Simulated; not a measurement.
The calculation used DFT PBE, scalar-relativistic, plane waves, PAW. All cells share a 420 eV cutoff and Γ-centred k meshes spaced at most about 0.3 Å⁻¹ (2π included). No spin polarisation.

Energies over the elements count from the elements' standard structures at the same level, with no fitted energy shifts.

These are static total energies at zero pressure. Kohn–Sham gaps at this level usually fall short of measured ones. The reference forms of S and Se are held partly by dispersion forces, which this level lacks.

The competitors are the elements and 8 reference phases of this chemical system (from databases or known types: Mg2SeS, Mg4Se3S, Mg5Se, MgS, MgS2, MgS3, MgSe, MgSe2), relaxed at the same level; other known phases may be missing.

Question: Suggest a crystal containing Mg, Se and S that lies within 0.1 eV/atom of the hull of database phases or under it, with a gap near 2.0 eV.

Answer: Mg3SeS2, space group P-3m1 (No. 164), at -1.365 eV/atom against the elements, with a gap of 1.97 eV on its mesh. Mg on a site of symmetry -3m is surrounded by 6 S at 2.64 Å; Mg on a site of symmetry 3m has 3 S at 2.64 Å and 3 Se at 2.71 Å; Se has 6 Mg at 2.71 Å; S has 6 Mg at 2.64 Å.

```cif
data_structure
_symmetry_space_group_name_H-M 'P-3m1'
_symmetry_Int_Tables_number 164
_cell_length_a 3.7637
_cell_length_b 3.7637
_cell_length_c 9.2236
_cell_angle_alpha 90.000
_cell_angle_beta 90.000
_cell_angle_gamma 120.000
_cell_volume 113.15
loop_
_atom_site_label
_atom_site_type_symbol
_atom_site_symmetry_multiplicity
_atom_site_Wyckoff_symbol
_atom_site_fract_x
_atom_site_fract_y
_atom_site_fract_z
_atom_site_occupancy
Mg1 Mg 1 b 0.00000 0.00000 0.50000 1
Mg2 Mg 2 d 0.66667 0.33333 0.17567 1
Se1 Se 1 a 0.00000 0.00000 0.00000 1
S1 S 2 d 0.33333 0.66667 0.33776 1
```

The lowest competing mixture:

```
phase       space group             source  share of atoms  ΔE_f (eV/atom)
  MgS   Fm-3m (No. 225)      textbook type          0.6667          -1.444
 MgSe  P6_3mc (No. 186)  Materials Project          0.3333          -1.261
```

The candidate lies 18 meV/atom above it. The candidate matches no cell in the subsets of the Crystallography Open Database and the Materials Project at hand. That margin is within the range where metastable phases are often made. Whether it is a true minimum wasn't tested by phonons. The answer needn't be unique; the calculation gave this one.
